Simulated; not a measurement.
K2Sn2O3, a known structure type with other elements, at an estimated volume

```
CELL_PARAMETERS angstrom
2.92228 5.06154 0.00000
-2.92228 5.06154 0.00000
0.00000 -3.37436 4.83398
ATOMIC_POSITIONS crystal
O 0.00000 0.00000 0.50000
O 0.50000 0.00000 0.50000
O 0.00000 0.50000 0.50000
Sn 0.23510 0.23510 0.70530
Sn 0.76490 0.76490 0.29470
K 0.00000 0.00000 0.00000
K 0.50000 0.50000 0.50000
```

Single point with PBE, no spin polarisation. Cutoff 420 eV, PAW datasets, 6×6×6 Γ-centred k mesh, fermi-dirac filling (width 0.1 eV).

Task: What is the formation energy?

Result: -1.33 eV an atom against the elements' usual phases (free molecules for gases, crystals otherwise, with no correction for O₂ or N₂), so it is bound against them; other compounds may still compete. Relaxing would lower it.

Task: Metal or insulator? Give the gap.

Result: The gap is 0.96 eV, direct at the points sampled.

Task: How is the charge shared?

Result: Bader charges in e: K +0.80, Sn +1.21, O -1.34. In the mean Sn gives up most and O takes most.

Task: What do density and ELF say about some of the short contacts?

Result: O–Sn at 1.96 Å: least valence density 0.80 e/Å³ and ELF 0.23 there. K–O at 2.92 Å: least valence density 0.09 e/Å³ and ELF 0.03 there, a closed-shell (ionic or weak) contact. K–Sn at 3.41 Å: least valence density 0.06 e/Å³ and ELF 0.02 there, a closed-shell (ionic or weak) contact. These are pseudo-fields; inside the PAW spheres they differ from the all-electron ones.

Origin: a known structure type with other elements, at an estimated volume, so it need not be a known compound. Caveats: no spin-orbit coupling, which can shift this gap by tenths of an eV; atoms or cell far from equilibrium.

The run behind this (7 atoms in its input) needed 96 s of wall time on one thread (processor not recorded). The program was a development build.
